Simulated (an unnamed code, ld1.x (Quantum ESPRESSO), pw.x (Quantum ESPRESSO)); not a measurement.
## From atom to crystal: PAW potential for gallium

| Item | Value |
| --- | --- |
| Element | gallium |
| Generator | ld1.x (Quantum ESPRESSO) 7.5 |
| Type | PAW |
| Functional | LDA (PW92) |
| Relativity | scalar-relativistic |
| Frozen core | [Ar] 3d10 |
| Valence charge | 3 |
| Reference configuration | 4s2 4p0 (charge +1) |
| Partial waves | 4s (bound): rcut 1.45, rcutus 1.65 bohr; 4s channel at 2.45 Ry: rcut 1.45, rcutus 1.65 bohr; 4p (bound, empty): rcut 1.90, rcutus 2.60 bohr; 4p channel at 4.3 Ry: rcut 1.90, rcutus 2.60 bohr; 4d channel at 0.25 Ry: rcut 2.15, rcutus 2.55 bohr |
| Local potential | all-electron potential smoothed inside 2.15 bohr (lloc = -1) |
| Core correction | Bessel-smoothed model core inside 1.00 bohr |
| Augmentation charge | PSQ, inside the norm-conserving radii |

Crystal test: bcc Ga in pw.x 7.5, no spin, 14³ k-points, Fermi–Dirac smearing 0.01 Ry, cutoffs 40/320 Ry. The reference is all-electron LAPW (unnamed code) with the same functional, mesh and smearing; V0 and B0 come from Birch–Murnaghan fits to the pressures at five volumes. Errors are pseudo minus all-electron; Δ is the rms difference of the E(V) curves that follow from these fits, minima aligned, over ±6 % about the mean V0. Mesh and smearing are coarse, so the numbers serve the comparison and aren't converged zero-temperature values; the lattice is a test structure that the element need not adopt.

All-electron: a0 = 3.261 Å (V0 = 17.34 Å³/atom), B0 = 64.0 GPa.

How far does the potential miss the all-electron equation of state?

mean pressure error (GPa): -2.16; a0 (Å): 3.224; a0 error (%): -1.15; B0 error (%): +8.9; Δ (meV/atom): 8.6. This is a poor potential for the solid.

| V (Å³/atom) | P all-electron (GPa) | P pseudo (GPa) |
| --- | --- | --- |
| 16.634 | 2.95 | 0.48 |
| 17.072 | 1.03 | -1.27 |
| 17.510 | -0.61 | -2.76 |
| 17.948 | -2.02 | -4.03 |
| 18.386 | -3.23 | -5.11 |

At the middle volume, how do free energy and pressure move when the wave cutoff is lowered (ecutrho held at 320 Ry)?

```tsv
cutoff (Ry)	shift of F (meV/atom)	shift of P (GPa)
18	+7.1	-0.04
24	+4.8	-0.10
32	+0.4	-0.03
```

The run at the middle volume (104 k-points, 10 iterations) took about 7.9 s on one core of a shared host (Neoverse-V1, 32 threads, 247 GiB, load 10).
